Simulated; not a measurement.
PdS, 2 atoms in the cell. The structure is cubic, space group F-43m (No. 216). The conventional cell has a = 5.922 Å, b = 5.922 Å, c = 5.922 Å, α = 90.00°, β = 90.00°, γ = 90.00°. Pd (site symmetry -43m) is surrounded by 4 S at 2.56 Å. S (site symmetry -43m) has 4 Pd at 2.56 Å as nearest neighbours. Measurements of this composition are mostly on another form, of space group No. 84.

* Program: an electronic-structure code
* Task: band structure
* Functional: PBEsol
* Potentials or basis: built-in PAW
* Cutoff: 420 eV (not typed: the program's choice for these potentials)
* k mesh: 5 × 5 × 5
* Occupations: fermi-dirac, width 0.05 eV
* Spin: no spin polarisation
* Path: [["G", "X", "W", "K", "G", "L", "U", "W", "L", "K"], ["U", "X"]]
* Points for each segment of the path: 14

Potentials or basis: built-in PAW.

The run is started by

```bash
$ dft run input.yaml --threads 2 --pin off --max-ram 5632MiB --backend cpu --events-out ev --progress --plain --runs-dir out
```

Hardware: 2 threads of Arm Neoverse V1 (shared host).

Question: How long does it take, and how much memory?

Answer: Wall time 3 s on 2 threads of Arm Neoverse V1, with other jobs on the host, peak memory 0.32 GiB. Counts: scf iterations 7, plane waves 965, k points 10, bands 18.
